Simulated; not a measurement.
**Structures of SiSb3: which is lowest?**

Plane-wave DFT with scalar-relativistic PAW potentials, cutoff 420 eV, Γ-centred meshes chosen by cell and gap, Gaussian smearing with energies taken to zero width. Every cell was relaxed (cell and atoms) in a run of its own, within the symmetry of its start. Functional: PBE.

Relaxed structures (starts from databases or built by putting these elements on another compound's sites):
A. Fm-3m, 4 atoms in the computed cell, a = 7.316 Å; sites (symmetry × multiplicity) Si m-3m × 4, Sb -43m × 8 + m-3m × 4; start: built
B. Pm-3m, 4 atoms in the computed cell, a = 5.292 Å; sites (symmetry × multiplicity) Si m-3m × 1, Sb 4/mm.m × 3; start: built
C. P6_3/mcm, 8 atoms in the computed cell, a = 5.768 Å, c = 7.347 Å; sites (symmetry × multiplicity) Si -3.m × 2, Sb m2m × 6; start: built

**Question.** Rank them by energy. Could pressure change the order?

**Answer.**
| structure | group | E − E(lowest) (meV/atom) | V (Å³/atom) | gap on mesh (eV) |
| --- | --- | --- | --- | --- |
| C | P6_3/mcm | 0.0 | 26.46 | 0.00 |
| A | Fm-3m | 134 | 24.47 | 0.00 |
| B | Pm-3m | 509 | 37.05 | 0.00 |

C is lowest, 134 meV/atom under A. A is denser by 1.99 Å³/atom, so pressure favours it: ΔE/ΔV, with ΔE in eV and 1 eV/Å³ = 160.2 GPa, gives about 11 GPa for equal enthalpy if both cells were rigid, a rough figure since the two compress differently. Other structures may lie lower than all of these, and vibrations aren't counted.

Spin-orbit coupling is left out, which matters for the bands of heavy elements.

Cost: 3 timed runs behind this (PBE cell relaxation; inputs of 4 to 8 atoms) needed 31 to 48 s of wall time each, on one thread of Arm Neoverse V2 or Intel Xeon 6975P-C (Granite Rapids). Launch command: `dft run input.yaml --threads 1 --pin off --max-ram 2560MiB --backend cpu --events-out ev --progress --plain --runs-dir out`. The hosts were shared, and the program was a development build.
